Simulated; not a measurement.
## F started on a P site in chalcopyrite CdSiP2, 64 atoms, charge +2

All numbers come from an electronic-structure code (PAW, plane waves, no spin–orbit coupling) at the single k point (¼, ¼, ¼) without its symmetry partners. The atoms were relaxed with PBEsol in a fixed cell; other functionals are single points on those atoms unless said otherwise. The valence top and gap of the host come from its small cell on a dense mesh, with the band extrema sought between the mesh points, lined up by the mean potential, PBEsol gap 1.24 eV, HSE06 gap 2.00 eV, r²SCAN gap 1.59 eV. The charge correction uses an assumed dielectric constant of 10.

Cell: a = 11.289 Å, b = 11.289 Å, c = 10.501 Å, α = 90.00°, β = 90.00°, γ = 90.00°.

Nearest atoms after relaxation, from the placed atom (for vacancies from the middle of the vacant sites): Si at 1.65 Å, P at 3.10 Å, Cd at 3.15 Å, P at 3.15 Å, P at 3.16 Å, Cd at 3.22 Å, Si at 3.27 Å.

Chemical potentials μ are those of reference phases of the elements at zero temperature by the same functional (the usual solids, diamond for C, grey Sn, and the molecules H2, N2, O2, F2, Cl2, Br2 and S8).

| functional | E(defect) − E(host) − Σ nμ + q·E_VBM (eV) | monopole (eV) | alignment (eV) | formation energy at E_F = VBM (eV) | moment (μB) | wall time, shared host |
| --- | --- | --- | --- | --- | --- | --- |
| PBEsol | -2.66 | 0.74 | -0.43 | -2.35 | 0 (no spin) | 8.8 s on NVIDIA GB200 (relaxation) |

(1) Estimate the formation energy and moment that HSE06 gives on these atoms.

HSE06 one-electron levels near the gap (the ten most localised at most), from the host's valence top, not corrected for the charge's images:

| level (eV) | spin | filling | atoms sharing it | element of the atom with most weight |
| --- | --- | --- | --- | --- |
| -0.28 | both | 2.00 | 39.1 | spread |
| -0.22 | both | 2.00 | 30.4 | spread |
| -0.13 | both | 2.00 | 36.6 | spread |
| 1.73 | both | 0.00 | 8.2 | Si |

r²SCAN one-electron levels near the gap (the ten most localised at most), from the host's valence top, not corrected for the charge's images:

```tsv
level (eV)	spin	filling	atoms sharing it	element of the atom with most weight
-0.25	both	2.00	39.9	spread
-0.19	both	2.00	30.7	spread
-0.11	both	2.00	36.6	spread
1.29	both	0.00	8.5	Si
```

All elements are taken at their own reference at once; growth conditions shift these energies, within the limits that competing phases set.

One k point and a cell of this size can leave errors of several tenths of an eV in such numbers.

Results:

(1) -3.10 eV at E_F = VBM (-3.44 eV before the monopole term 0.74 eV and the alignment -0.40 eV), moment 0 (no spin). r²SCAN gives -2.62 eV.
